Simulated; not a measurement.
A strain series on SnS2 in the CdI2 structure with PBE; the unstrained cell is the r2SCAN+rVV10 minimum. Calculated for a static, non-magnetic cell.

Input of the unstrained run:
```yaml
crystal:
  lattice:
    - [3.6607548086, 0.0, 0.0]
    - [-1.8303774043, 3.1703066613, 0.0]
    - [0.0, 0.0, 5.9617808839]
  atoms:
    - { symbol: Sn, position: [0.0, 0.0, 0.0] }
    - { symbol: S, position: [0.3333333333, 0.6666666667, 0.2455905344] }
    - { symbol: S, position: [0.6666666667, 0.3333333333, 0.7544094656] }
kpoints:
  mp_grid: { grid: [12, 12, 4] }
  band_path:
    path:
      - [0.0, 0.0, 0.0]
      - [0.5, 0.0, 0.0]
      - [0.3333333333, 0.3333333333, 0.0]
      - [0.0, 0.0, 0.5]
      - [0.5, 0.0, 0.5]
      - [0.3333333333, 0.3333333333, 0.5]
      - [0.0, -0.5, 0.25]
      - [-0.078125, 0.15625, 0.0]
      - [0.0, 0.463542, 0.322917]
    npoints: 1
hamiltonian:
  xc: pbe
scf:
  occupations: { method: fermi_dirac, width: 0.02 }
  n_extra_bands: 4
output:
  forces: true
  stress: true
  eigenvalues: true
```

Its main results, and the levels near the gap at the points of the path (eV from the Fermi energy, bands numbered from 0, names kept under strain):
```
Crystal: 3 atoms, lattice volume = 69.191 Å³
Basis set: ecut = 420 eV, 1327 PW (Γ)
Symmetry: 12 space group operations
Space group: P-3m1 (ITA 164)
k-points: 69 of 576
Free energy (F): -7829.430502 eV
Fermi energy:    6.989930 eV
--- Forces (eV/Å), atoms counted from 1 ---
  atom   1  Sn      0.00000      0.00000      0.00000
  atom   2  S       0.00000      0.00000      0.22197
  atom   3  S       0.00000      0.00000    -0.22197
--- Stress (GPa, compression-positive) ---
        3.058834       0.000000       0.000000
        0.000000       3.058834       0.000000
        0.000000       0.000000       3.184313
  P = ⅓ Tr σ = 3.1007 GPa (31.007 kbar)
```
```tsv
point	band_10	band_11	band_12	band_13	band_14	band_15
Γ	-1.088	-1.088	-0.757	1.188	2.903	4.664
M	-3.258	-1.657	-1.031	0.952	3.763	5.291
K	-3.913	-2.019	-2.019	1.398	6.223	6.223
A	-1.455	-0.974	-0.974	2.269	2.969	4.442
L	-2.528	-1.414	-1.326	0.765	3.987	4.887
H	-4.232	-1.092	-1.092	2.295	4.721	4.721
(0,-1/2,1/4)	-3.000	-1.398	-1.177	0.740	3.861	5.529
(-0.078,0.156,0)	-1.288	-1.164	-0.748	2.030	3.781	4.303
(0,0.464,0.323)	-2.778	-1.434	-1.242	0.684	3.967	5.479
```

Another run changes these blocks:
```yaml
crystal:
  lattice:
    - [3.4777170682, 0.0, 0.0]
    - [-1.7388585341, 3.0117913282, 0.0]
    - [0.0, 0.0, 5.6636918397]
  atoms:
    - { symbol: Sn, position: [0.0, 0.0, 0.0] }
    - { symbol: S, position: [0.3333333333, 0.6666666667, 0.2663916859] }
    - { symbol: S, position: [0.6666666667, 0.3333333333, 0.7336083141] }
kpoints:
  mp_grid: { grid: [12, 12, 4] }
  band_path:
    path:
      - [0.0, 0.0, 0.0]
      - [0.5, 0.0, 0.0]
      - [0.3333333333, 0.3333333333, 0.0]
      - [0.0, 0.0, 0.5]
      - [0.5, 0.0, 0.5]
      - [0.3333333333, 0.3333333333, 0.5]
      - [0.0, -0.5, 0.25]
      - [0.0, 0.132812, -0.164062]
      - [0.0, 0.445312, 0.34375]
    npoints: 1
output:
  forces: true
  stress: true
  eigenvalues: true
  write_density: true
  write_potential: true
  elf: true
  volumetric_format: npy
```

```
Crystal: 3 atoms, lattice volume = 59.322 Å³
Basis set: ecut = 420 eV, 1141 PW (Γ)
Symmetry: 12 space group operations
Space group: P-3m1 (ITA 164)
k-points: 69 of 576
Free energy (F): -7829.028389 eV
Fermi energy:    9.275098 eV
--- Forces (eV/Å), atoms counted from 1 ---
  atom   1  Sn      0.00000      0.00000      0.00000
  atom   2  S       0.00000      0.00000      0.30746
  atom   3  S       0.00000      0.00000    -0.30746
--- Stress (GPa, compression-positive) ---
       15.521006       0.000000       0.000000
        0.000000      15.521006       0.000000
        0.000000       0.000000       8.913125
  P = ⅓ Tr σ = 13.3184 GPa (133.184 kbar)
```
```tsv
point	band_10	band_11	band_12	band_13	band_14	band_15
Γ	-1.028	-1.028	-0.871	1.811	3.253	5.137
M	-3.430	-2.462	-1.006	1.271	3.683	4.653
K	-4.418	-2.877	-2.877	0.860	6.102	6.102
A	-1.410	-0.778	-0.778	3.298	3.423	4.736
L	-2.863	-1.819	-1.606	0.759	3.489	4.442
H	-5.012	-1.236	-1.236	2.547	4.033	4.033
(0,-1/2,1/4)	-3.303	-1.876	-1.296	0.761	3.691	5.259
(0,0.133,-0.164)	-1.949	-0.997	-0.706	2.879	4.057	4.872
(0,0.445,0.344)	-3.171	-1.933	-1.462	0.576	3.857	4.957
```

Question: Which strain is this, and what did it do?

Answer: Isotropic -5.0 % on every length, atoms relaxed again. PBE: the gap goes from 1.432 to 1.282 eV (-0.150 eV); the edges go from Γ–K (0.23) → (0, 0.464, 0.323) to (0, 0.133, -0.164) → (0, 0.445, 0.344).

Xy shear, engineering strain (angle) +3.0 %. The input changes in these blocks:
```yaml
crystal:
  lattice:
    - [3.6607548086, 0.0549113221, 0.0]
    - [-1.7828228044, 3.1428510002, 0.0]
    - [0.0, 0.0, 5.9617808839]
  atoms:
    - { symbol: Sn, position: [0.0, 0.0, 0.0] }
    - { symbol: S, position: [0.3338107532, 0.6665059515, 0.2456702727] }
    - { symbol: S, position: [0.6661892468, 0.3334940485, 0.7543297273] }
kpoints:
  mp_grid: { grid: [12, 12, 4] }
  band_path:
    path:
      - [0.0, 0.0, 0.0]
      - [0.5, 0.0, 0.0]
      - [0.3333333333, 0.3333333333, 0.0]
      - [0.0, 0.0, 0.5]
      - [0.5, 0.0, 0.5]
      - [0.3333333333, 0.3333333333, 0.5]
      - [0.0, -0.5, 0.25]
      - [0.083333, 0.083333, 0.005208]
      - [0.463542, -0.463542, 0.307292]
    npoints: 1
```

```
Crystal: 3 atoms, lattice volume = 69.175 Å³
Basis set: ecut = 420 eV, 1345 PW (Γ)
Symmetry: 2 space group operations
Space group: P-1 (ITA 2)
k-points: 292 of 576
Free energy (F): -7829.421377 eV
Fermi energy:    6.949481 eV
--- Forces (eV/Å), atoms counted from 1 ---
  atom   1  Sn      0.00000      0.00000      0.00000
  atom   2  S       0.01289      0.00011      0.21868
  atom   3  S     -0.01289    -0.00011    -0.21868
--- Stress (GPa, compression-positive) ---
        3.067308      -1.398972       0.102115
       -1.398972       3.164182      -0.000643
        0.102115      -0.000643       3.162197
  P = ⅓ Tr σ = 3.1312 GPa (31.312 kbar)
```
```tsv
point	band_10	band_11	band_12	band_13	band_14	band_15
Γ	-1.117	-0.972	-0.704	1.233	2.920	4.571
M	-3.048	-1.630	-0.880	1.158	3.999	5.365
K	-3.867	-2.017	-1.936	1.437	6.212	6.282
A	-1.341	-1.003	-0.857	2.316	2.979	4.354
L	-2.500	-1.347	-1.167	0.894	4.145	4.940
H	-4.187	-1.067	-1.031	2.334	4.720	4.793
(0,-1/2,1/4)	-2.924	-1.355	-1.131	0.784	3.905	5.568
(0.083,0.083,0.005)	-1.299	-1.096	-0.672	2.137	3.972	4.325
(0.464,-0.464,0.307)	-2.744	-1.405	-1.293	0.617	3.840	5.629
```

PBE: the gap goes from 1.432 to 1.288 eV (-0.144 eV); the edges go from Γ–K (0.23) → (0, 0.464, 0.323) to (0.083, 0.083, 0.005) → (0.464, -0.464, 0.307).

Uniaxial +0.5 % along z, other directions held. The input changes in these blocks:
```yaml
crystal:
  lattice:
    - [3.6607548086, 0.0, 0.0]
    - [-1.8303774043, 3.1703066613, 0.0]
    - [0.0, 0.0, 5.9915897883]
  atoms:
    - { symbol: Sn, position: [0.0, 0.0, 0.0] }
    - { symbol: S, position: [0.3333333333, 0.6666666667, 0.2445303665] }
    - { symbol: S, position: [0.6666666667, 0.3333333333, 0.7554696335] }
kpoints:
  mp_grid: { grid: [12, 12, 4] }
  band_path:
    path:
      - [0.0, 0.0, 0.0]
      - [0.5, 0.0, 0.0]
      - [0.3333333333, 0.3333333333, 0.0]
      - [0.0, 0.0, 0.5]
      - [0.5, 0.0, 0.5]
      - [0.3333333333, 0.3333333333, 0.5]
      - [0.0, -0.5, 0.25]
      - [-0.088542, 0.177083, 0.0]
      - [0.0, 0.463542, 0.325521]
    npoints: 1
output:
  forces: true
  stress: true
  eigenvalues: true
  write_density: true
  write_potential: true
  elf: true
  volumetric_format: npy
```

```
Crystal: 3 atoms, lattice volume = 69.537 Å³
Basis set: ecut = 420 eV, 1353 PW (Γ)
Symmetry: 12 space group operations
Space group: P-3m1 (ITA 164)
k-points: 69 of 576
Free energy (F): -7829.434420 eV
Fermi energy:    6.912352 eV
--- Forces (eV/Å), atoms counted from 1 ---
  atom   1  Sn      0.00000      0.00000      0.00000
  atom   2  S       0.00000      0.00000      0.21771
  atom   3  S       0.00000      0.00000    -0.21771
--- Stress (GPa, compression-positive) ---
        2.978842       0.000000       0.000000
        0.000000       2.978842       0.000000
        0.000000       0.000000       3.024938
  P = ⅓ Tr σ = 2.9942 GPa (29.942 kbar)
```
```tsv
point	band_10	band_11	band_12	band_13	band_14	band_15
Γ	-1.068	-1.068	-0.772	1.203	2.921	4.673
M	-3.236	-1.631	-1.024	0.954	3.777	5.314
K	-3.904	-1.987	-1.987	1.424	6.211	6.211
A	-1.436	-0.961	-0.961	2.267	2.983	4.463
L	-2.528	-1.397	-1.303	0.769	3.998	4.903
H	-4.208	-1.096	-1.096	2.289	4.737	4.737
(0,-1/2,1/4)	-2.982	-1.386	-1.162	0.750	3.876	5.531
(-0.089,0.177,0)	-1.333	-1.201	-0.759	2.132	3.956	4.307
(0,0.464,0.326)	-2.761	-1.421	-1.226	0.696	3.982	5.468
```

PBE: the gap goes from 1.432 to 1.455 eV (+0.023 eV); the edges go from Γ–K (0.23) → (0, 0.464, 0.323) to Γ–K (0.27) → (0, 0.464, 0.326).

Epitaxial +5.0 % in the xy plane, free normal strain -4.62 %. The input changes in these blocks:
```yaml
crystal:
  lattice:
    - [3.8437925491, 0.0, 0.0]
    - [-1.9218962745, 3.3288219944, 0.0]
    - [0.0, 0.0, 5.6862434379]
  atoms:
    - { symbol: Sn, position: [0.0, 0.0, 0.0] }
    - { symbol: S, position: [0.3333333333, 0.6666666667, 0.2460366481] }
    - { symbol: S, position: [0.6666666667, 0.3333333333, 0.7539633519] }
kpoints:
  mp_grid: { grid: [12, 12, 4] }
  band_path:
    path:
      - [0.0, 0.0, 0.0]
      - [0.5, 0.0, 0.0]
      - [0.3333333333, 0.3333333333, 0.0]
      - [0.0, 0.0, 0.5]
      - [0.5, 0.0, 0.5]
      - [0.3333333333, 0.3333333333, 0.5]
      - [0.0, -0.5, 0.25]
    npoints: 1
```

```
Crystal: 3 atoms, lattice volume = 72.757 Å³
Basis set: ecut = 420 eV, 1423 PW (Γ)
Symmetry: 12 space group operations
Space group: P-3m1 (ITA 164)
k-points: 69 of 576
Free energy (F): -7829.356949 eV
Fermi energy:    6.462900 eV
--- Forces (eV/Å), atoms counted from 1 ---
  atom   1  Sn      0.00000      0.00000      0.00000
  atom   2  S       0.00000      0.00000      0.17879
  atom   3  S       0.00000      0.00000    -0.17879
--- Stress (GPa, compression-positive) ---
       -3.264216       0.000000       0.000000
        0.000000      -3.264216       0.000000
        0.000000       0.000000       2.586111
  P = ⅓ Tr σ = -1.3141 GPa (-13.141 kbar)
```
```tsv
point	band_10	band_11	band_12	band_13	band_14	band_15
Γ	-1.471	-1.471	-0.342	0.326	2.313	4.180
M	-3.069	-1.506	-1.097	0.722	3.560	5.234
K	-3.546	-1.898	-1.898	1.235	6.252	6.406
A	-1.791	-1.312	-1.312	1.466	2.398	3.860
L	-2.156	-1.498	-1.398	0.779	3.860	5.297
H	-3.996	-0.810	-0.810	2.132	4.971	4.971
(0,-1/2,1/4)	-2.712	-1.295	-1.219	0.584	3.658	5.628
```

PBE: the gap goes from 1.432 to 0.667 eV (-0.765 eV); it turns from indirect (Γ–K (0.23) → (0, 0.464, 0.323)) to direct (Γ).

No spin-orbit coupling is included; it can move band edges with weight on the heavy atoms by tenths of an eV.

Cost: 5 timed runs behind this (PBE single point; inputs of 3 atoms) needed 1.6 to 5.2 s of wall time each (median 1.9 s), on 4 threads of Intel Xeon at 2.7 GHz. Launch command: `dft run input.yaml --threads 4 --pin off --max-ram 4608MiB --backend cpu --events-out ev --progress --plain --runs-dir out`. The hosts were shared with other jobs. The program was a development build.
